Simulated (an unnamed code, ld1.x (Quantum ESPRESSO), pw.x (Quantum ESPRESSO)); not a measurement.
# From atom to crystal: ultrasoft potential for Ce

ld1.x (Quantum ESPRESSO) 7.5 input, shortened:

```
&input
   title='Ce', zed=58., rel=1, dft='PBESOL', iswitch=3,
   config='[Xe] 4f1 5d1 6s2 6p0'
 /
 &inputp
   pseudotype=3, tm=.true., lloc=-1, rcloc=3.40,
   nlcc=.true., rcore=1.44,
   which_augfun='PSQ', rmatch_augfun_nc=.true.
 /
8
5S  1  0   2.00   0.00  1.95  2.15  0.0
6S  2  0   2.00   0.00  1.95  2.15  0.0
5P  2  1   6.00   0.00  2.85  3.70  0.0
6P  3  1   0.00   0.00  2.85  3.70  0.0
5D  3  2   1.00   0.00  2.15  2.70  0.0
5D  3  2   0.00   0.80  2.15  2.70  0.0
4F  4  3   1.00   0.00  1.50  1.60  0.0
4F  4  3   0.00   0.05  1.50  1.60  0.0
 &test
   configts(1)='4f1 5s2 5p6 5d1 6s2 6p0'
 /
```

Atomic tests: cutoffs needed: 45 Ry and 70 Ry (the cutoffs (Ry, on a coarse ladder) from which the occupation-weighted sum of valence levels, in a spherical-Bessel basis at the reference potential, stays within 10 and 1 mRy of its value at 400 Ry); ghost test: no extra level below or beside the all-electron valence levels (s, p, d, f tested) (spherical-Bessel basis up to 400 Ry, 20 bohr box); configuration tests: test run stopped at test 2 of 7 (negative rho).

Crystal test: sc Ce in pw.x 7.5, no spin, 11³ k-points, Fermi–Dirac smearing 0.01 Ry, cutoffs 85/680 Ry. The reference is all-electron LAPW (unnamed code) with the same functional, mesh and smearing; V0 and B0 come from Birch–Murnaghan fits to the pressures at five volumes. Errors are pseudo minus all-electron; Δ is the rms difference of the E(V) curves that follow from these fits, minima aligned, over ±6 % about the mean V0. Mesh and smearing are coarse, so the numbers serve the comparison and aren't converged zero-temperature values; the lattice is a test structure that the element need not adopt. Spin polarisation and strong correlation are left out, which matters for this element.

```json
{"V (Å³/atom)": "22.282", "P all-electron (GPa)": "2.19", "P pseudo (GPa)": "4.45"}
{"V (Å³/atom)": "22.869", "P all-electron (GPa)": "0.20", "P pseudo (GPa)": "3.31"}
{"V (Å³/atom)": "23.455", "P all-electron (GPa)": "-1.40", "P pseudo (GPa)": "1.81"}
{"V (Å³/atom)": "24.041", "P all-electron (GPa)": "-2.68", "P pseudo (GPa)": "0.20"}
{"V (Å³/atom)": "24.628", "P all-electron (GPa)": "-3.72", "P pseudo (GPa)": "-1.38"}
```

All-electron: a0 = 2.841 Å (V0 = 22.94 Å³/atom), B0 = 68.0 GPa.

Pseudopotential: mean pressure error (GPa): +2.76; a0 (Å): 2.890; a0 error (%): +1.71; B0 error (%): -1.2; Δ (meV/atom): 15.1. The largest radius (3.70 bohr) exceeds half the bond length (2.70 bohr), so the spheres overlap, which is one possible source of error among others. This is a poor potential for the solid. Atomic configuration tests: test run stopped at test 2 of 7 (negative rho).

Problem. At the middle volume, how do free energy and pressure move when the wave cutoff is lowered (ecutrho held at 680 Ry)?

Solution.

```json
{"cutoff (Ry)": "38", "shift of F (meV/atom)": "+1062.1", "shift of P (GPa)": "-34.34"}
{"cutoff (Ry)": "51", "shift of F (meV/atom)": "+40.2", "shift of P (GPa)": "-1.92"}
{"cutoff (Ry)": "68", "shift of F (meV/atom)": "+14.9", "shift of P (GPa)": "-0.21"}
```

Input at the middle volume:

```
&control
  calculation='scf', prefix='x', pseudo_dir='./', outdir='./tmp', tstress=.true., disk_io='none'
/
&system
  ibrav=0, nat=1, ntyp=1, ecutwfc=85, ecutrho=680, nbnd=14,
  occupations='smearing', smearing='fd', degauss=0.01
/
&electrons
  conv_thr=1e-09, mixing_beta=0.4, electron_maxstep=70
/
ATOMIC_SPECIES
Ce 1.0 Ce.UPF
CELL_PARAMETERS angstrom
  2.86249770 0.00000000 0.00000000
  0.00000000 2.86249770 0.00000000
  0.00000000 0.00000000 2.86249770
ATOMIC_POSITIONS crystal
Ce 0.0000 0.0000 0.0000
K_POINTS automatic
11 11 11 0 0 0
```

```bash
pw.x < Ce.scf.in > Ce.scf.out
```

Lines of the output:

```
Message from routine setup:
     using ibrav=0 with symmetry is DISCOURAGED, use correct ibrav instead
     lattice parameter (alat)  =       5.4093  a.u.
     unit-cell volume          =     158.2822 (a.u.)^3
     number of electrons       =        12.00
     number of Kohn-Sham states=           14
     kinetic-energy cutoff     =      85.0000  Ry
     charge density cutoff     =     680.0000  Ry
     scf convergence threshold =      1.0E-09
     Exchange-correlation= PBESOL
     number of k points=    56  Fermi-Dirac smearing, width (Ry)=  0.0100
     iteration #  1     ecut=    85.00 Ry     beta= 0.40
     total energy              =     -81.72214440 Ry
     estimated scf accuracy    <       0.84060694 Ry
     iteration #  2     ecut=    85.00 Ry     beta= 0.40
     total energy              =     -81.75610410 Ry
     estimated scf accuracy    <       3.68279991 Ry
     iteration #  3     ecut=    85.00 Ry     beta= 0.40
     total energy              =     -82.06507254 Ry
     estimated scf accuracy    <       0.00388562 Ry
     iteration #  4     ecut=    85.00 Ry     beta= 0.40
     total energy              =     -82.06827766 Ry
     estimated scf accuracy    <       0.00944778 Ry
     iteration #  5     ecut=    85.00 Ry     beta= 0.40
     total energy              =     -82.06945262 Ry
     estimated scf accuracy    <       0.00836105 Ry
     iteration #  6     ecut=    85.00 Ry     beta= 0.40
     total energy              =     -82.07037911 Ry
     estimated scf accuracy    <       0.00026092 Ry
     iteration #  7     ecut=    85.00 Ry     beta= 0.40
     total energy              =     -82.07039745 Ry
     estimated scf accuracy    <       0.00001222 Ry
     iteration #  8     ecut=    85.00 Ry     beta= 0.40
     total energy              =     -82.07040064 Ry
     estimated scf accuracy    <       0.00000016 Ry
     iteration #  9     ecut=    85.00 Ry     beta= 0.40
     total energy              =     -82.07040085 Ry
     estimated scf accuracy    <       0.00000013 Ry
     iteration # 10     ecut=    85.00 Ry     beta= 0.40
     total energy              =     -82.07040086 Ry
     estimated scf accuracy    <          7.6E-09 Ry
     iteration # 11     ecut=    85.00 Ry     beta= 0.40
     the Fermi energy is    17.2023 ev
!    total energy              =     -82.07040086 Ry
     estimated scf accuracy    <          1.2E-10 Ry
     smearing contrib. (-TS)   =      -0.01671796 Ry
     The total energy is F=E-TS. E is the sum of the following terms:
     one-electron contribution =      -1.97050226 Ry
     hartree contribution      =       9.65462436 Ry
     xc contribution           =     -14.20713261 Ry
     ewald contribution        =     -75.53067239 Ry
     convergence has been achieved in  11 iterations
          total   stress  (Ry/bohr**3)                   (kbar)     P=       18.14
     Message from routine punch:
     Nothing written, as per user request (disk_io='none')
```

The run at the middle volume (56 k-points, 11 iterations) took about 37 s on one core of a shared host (Neoverse-V1, 32 threads, 247 GiB, load 30).
